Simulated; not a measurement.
Method: DFT PBE, scalar-relativistic, plane waves, PAW. All cells share a 420 eV cutoff and Γ-centred k meshes spaced at most about 0.3 Å⁻¹ (2π included). No spin polarisation.

Each guess is relaxed in cell and atoms at zero pressure, on a coarse mesh first where it starts far from rest and then on a converged one. The steps can't lower the symmetry of the start, but it can rise. Energies are static (0 K, no zero-point motion).

Two unrelaxed guesses for Al₅BAs₆:

Guess 1.

```
Al B As
1.0
     3.77940    0.00000    0.00000
     0.00000    3.77940    0.00000
     0.00000    0.00000   16.03465
Al B As
5 1 6
Direct
  0.00000 0.00000 0.66667
  0.50000 0.50000 0.83333
  0.00000 0.00000 0.00000
  0.50000 0.50000 0.16667
  0.00000 0.00000 0.33333
  0.50000 0.50000 0.50000
  0.50000 0.00000 0.75000
  0.00000 0.50000 0.91667
  0.50000 0.00000 0.08333
  0.00000 0.50000 0.25000
  0.50000 0.00000 0.41667
  0.00000 0.50000 0.58333
```

Guess 2.

```
Al B As
1.0
     6.53218    0.00000    0.00000
    -3.26609    5.65704    0.00000
     0.00000    0.00000    6.19810
Al B As
5 1 6
Direct
  0.66667 0.33333 0.00068
  0.33333 0.66667 0.00068
  0.00000 0.33333 0.50068
  0.66667 0.66667 0.50068
  0.33333 0.00000 0.50068
  0.00000 0.00000 0.00068
  0.66667 0.33333 0.37532
  0.33333 0.66667 0.37532
  0.00000 0.00000 0.37532
  0.00000 0.33333 0.87532
  0.66667 0.66667 0.87532
  0.33333 0.00000 0.87532
```

Task: Do they relax into the same structure? If not, which is lower?

Result: No. Guess 2 ends lower, by 39 meV/atom. Guess 1: P-4m2 at 19.1 Å³/atom → P-4m2 at 21.8 Å³/atom; Guess 2: P31m at 19.1 Å³/atom → P31m at 21.7 Å³/atom. Counting As atoms around Al and B (those within 1.25 times the shortest such distance or 1.15 times the sum of covalent radii), the end of guess 1 and the end of guess 2 both have Al 4, B 4. End of guess 1. Conventional cell: a = 3.924 Å, c = 17.004 Å. Al on a site of symmetry 2mm has 4 As at 2.45–2.46 Å; around B lie 4 As at 2.26 Å; As on its first site has 4 Al at 2.45 Å; 4 more sites not described. End of guess 2. Conventional cell: a = 6.813 Å, c = 6.469 Å. Al on a site of symmetry 3 is surrounded by 4 As at 2.47–2.53 Å; B is surrounded by 4 As at 2.13 Å; As on a site of symmetry 3 has 4 Al at 2.44–2.47 Å; 3 more sites not described.

Ends held by symmetry can be saddle points.
